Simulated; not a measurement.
# CrSe2: the cell at several levels of theory

One table from this session's results is given with a row withheld; the runs are named, their logs left out.

Program: an electronic-structure code. PAW datasets, plane waves, zero pressure. All values are calculated for a non-magnetic cell, which may be hypothetical.

### The system as given

In-plane lattice: a = 3.814 Å, b = 3.814 Å, γ = 120.0°; thickness between the outer nuclei 3.10 Å. Near Cr stand 6 Se at 2.69 Å; near Se stand 3 Cr at 2.69 Å.

Coordinates:

```
CELL_PARAMETERS angstrom
3.81354 0.00000 0.00000
-1.90677 3.30262 0.00000
0.00000 0.00000 18.00000
ATOMIC_POSITIONS crystal
Cr 0.00000 0.00000 0.50000
Se 0.33333 0.66667 0.58609
Se 0.66667 0.33333 0.41391
```
The sheet repeats along a and b alone.

The first run:

Contents of input.yaml:

```yaml
crystal:
  lattice:
    - [3.81354206, 0.0, 0.0]
    - [-1.90677103, 3.3026243024, 0.0]
    - [0.0, 0.0, 18.0]
  atoms:
    - { symbol: Cr, position: [0.0, 0.0, 0.5] }
    - { symbol: Se, position: [0.3333333333, 0.6666666667, 0.5860881756] }
    - { symbol: Se, position: [0.6666666667, 0.3333333333, 0.4139118244] }
  periodic: [true, true, false]
kpoints:
  mp_grid: { grid: [12, 12, 1] }
hamiltonian:
  xc: pbe
scf:
  occupations: { method: fermi_dirac, width: 0.02 }
relax:
  f_tol: 0.005
  cell: {}
```

Among the steps run: Relaxation with PBE; Relaxing with r2SCAN; PBEsol: cell and atoms; LDA: cell and atoms; HSE06: cell and atoms.

One table of the session follows, with a row left open; its other results are not shown here.

| level | a (Å) | area (Å²/atom) |
| --- | --- | --- |
| PBE | 3.220 | 2.994 |
| r2SCAN | 3.233 | 3.017 |
| PBEsol | 3.149 | 2.863 |
| LDA | ? | ? |
| HSE06 | 3.158 | 2.879 |

Q: Estimate the row for LDA from the others.

The run gave: a (Å): 3.119; area (Å²/atom): 2.808. In the column «a (Å)» it is the lowest.

LDA gives the smallest cell and r2SCAN the largest; they differ by 7.5 % in area, a mean of 3.7 % in length. LDA's area lies 6.2 % below PBE's. The meshes differ: PBE 12×12×1, r2SCAN 12×12×1, PBEsol 12×12×1, LDA 12×12×1, HSE06 6×6×1.

To keep in mind: Warnings in the runs' records: band table not solved further, slab cell height set, filled band counts differ across k points.

Wall-clock times with 3 atoms in the input: r2SCAN relaxation, 5.4 s; PBE relaxation, 7.1 s; PBEsol relaxation, 7.5 s; LDA relaxation, 7.7 s; HSE06 relaxation, 96 s. They ran on one NVIDIA H100 GPU, with 2 threads of AMD EPYC 7R13 (Zen 3). Each time covers all that its run computed. The hosts were shared, so the times are rough. The program was a development build.
